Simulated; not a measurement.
**What a trial cell of Ta2C relaxes into**

The calculation used DFT PBE, scalar-relativistic, plane waves, PAW.

The start puts Ta2C on the sites of a reported BaN2 cell (C2/c, No. 15), with C in place of Ba, Ta in place of N, at a guessed volume.

Input of the last, converged step (default PAW datasets):

```yaml
crystal:
  lattice:
    - [-2.7670996649, 2.7670996649, 2.563417338]
    - [2.7670996649, -2.7670996649, 2.563417338]
    - [2.7670996649, 2.7670996649, -2.563417338]
  atoms:
    - { symbol: Ta, position: [0.3242534618, 0.8242534618, 0.1485069236] }
    - { symbol: Ta, position: [0.8242534618, 0.6757465382, 0.5] }
    - { symbol: Ta, position: [0.6757465382, 0.1757465382, 0.8514930764] }
    - { symbol: Ta, position: [0.1757465382, 0.3242534618, 0.5] }
    - { symbol: C, position: [0.25, 0.25, 0.0] }
    - { symbol: C, position: [0.75, 0.75, 0.0] }
basis:
  ecutwfc: 420
kpoints:
  mp_grid: { grid: [10, 10, 10] }
hamiltonian:
  xc: pbe
scf:
  occupations: { method: gaussian, width: 0.1 }
output:
  forces: true
  stress: true
  eigenvalues: true
relax:
  adjacent_minimum: "off"
  f_tol: 0.01
  max_steps: 80
  cell: { stress_tol: 0.05 }
```

Launched as:

```bash
dft run input.yaml --threads 1 --pin off --max-ram 2560MiB --backend cpu --events-out ev --progress --plain --runs-dir out
```

Time: 40 s on 1 thread of Intel(R) Xeon(R) 6975P-C (Granite Rapids) (shared host), peak memory 0.56 GiB.

The program printed at the end:

```
SCF converged after 4 iterations
Free energy (F): -40231.577244 eV
Harris-Foulkes:  -40231.577244 eV  (|F-HF|=7.28e-12)
Internal energy: -40231.562018 eV  (E = F + TS)
E sigma→0 (E₀):  -40231.569631 eV
Entropy (-TS):   -0.015226 eV (-2.538 meV/atom)
Fermi energy:    19.900815 eV
--- Per-component energies (eV) ---
  E_band       = -299.041144
  E_kinetic    = 1642.853060
  E_local      = -2108.864346  (includes V_loc(G=0)·N_el)
  E_nonlocal   = 111.709129
  E_hartree    = 730.113070
  E_xc         = -972.529208
  E_vxc        = -938.897735  (∫ρ·V_xc dr)
  E_paw        = -33785.223768  (= ΣΔE_a)
  E_vpaw       = -466.067891  (= ΣTr[D̂ρ^β])
  E_aug_tail   = 0.000503  (compensation charges beyond the density's cutoff)
  E_ewald      = -5849.620459
  E_smearing   = -0.015226  (= −TS)
  E_closure    =  0.000000  (closes the sum)
  Σ components = -40231.577244   (vs F -40231.577244, Δ=0.00e0)
--- Forces (eV/Å), atoms counted from 1 ---
  atom   1  Ta    -0.00001976    -0.00001976     0.00000000
  atom   2  Ta     0.00001976    -0.00001976     0.00000000
  atom   3  Ta     0.00001976     0.00001976     0.00000000
  atom   4  Ta    -0.00001976     0.00001976     0.00000000
  atom   5  C      0.00000000     0.00000000     0.00000000
  atom   6  C      0.00000000     0.00000000     0.00000000
  max |Σ_I F_I| component: 9.02e-17 eV/Å
--- Stress (GPa, compression-positive) ---
        0.004068       0.000000       0.000000
        0.000000       0.004068       0.000000
        0.000000       0.000000      -0.007313
  P = ⅓ Tr σ = 0.0003 GPa (0.003 kbar)
--- Relaxed structure (5 steps of the walk, 5 accepted, 1 SCFs on fresh bases) ---
  F+E_penalty+E_count = -40231.57724426 eV   max|allowed force component| = 1.976e-5 eV/Å   (the final SCF, on the basis selected at the relaxed cell)
  cell:  # Å, volume = 78.5204 Å³
    - [-2.767968, 2.767968, 2.562125]
    - [2.767968, -2.767968, 2.562125]
    - [2.767968, 2.767968, -2.562125]
  atoms:
    - { symbol: Ta, position: [0.325124, 0.825124, 0.150248] }
    - { symbol: Ta, position: [0.825124, 0.674876, 0.5] }
    - { symbol: Ta, position: [0.674876, 0.174876, 0.849752] }
    - { symbol: Ta, position: [0.174876, 0.325124, 0.5] }
    - { symbol: C, position: [0.250000, 0.250000, 0.000000] }
    - { symbol: C, position: [0.750000, 0.750000, 0.000000] }
```

Absolute energies hang on the potentials; compare differences alone.

The result has space group I4/mcm (No. 140). Ta is coordinated by 4 C at 2.41 Å and 1 Ta at 2.74 Å (next Ta at 2.82 Å); around C lie 8 Ta at 2.41 Å and 2 C at 2.56 Å.

Against the elements it lies at -0.11 eV/atom. Formation energies are uncorrected and refer to the elements' standard structures at the same level.

The k mesh leaves about 4 meV/atom of noise in metals. Spin–orbit coupling is left out.

Symmetry constrained the relaxation, so the result can be a saddle point.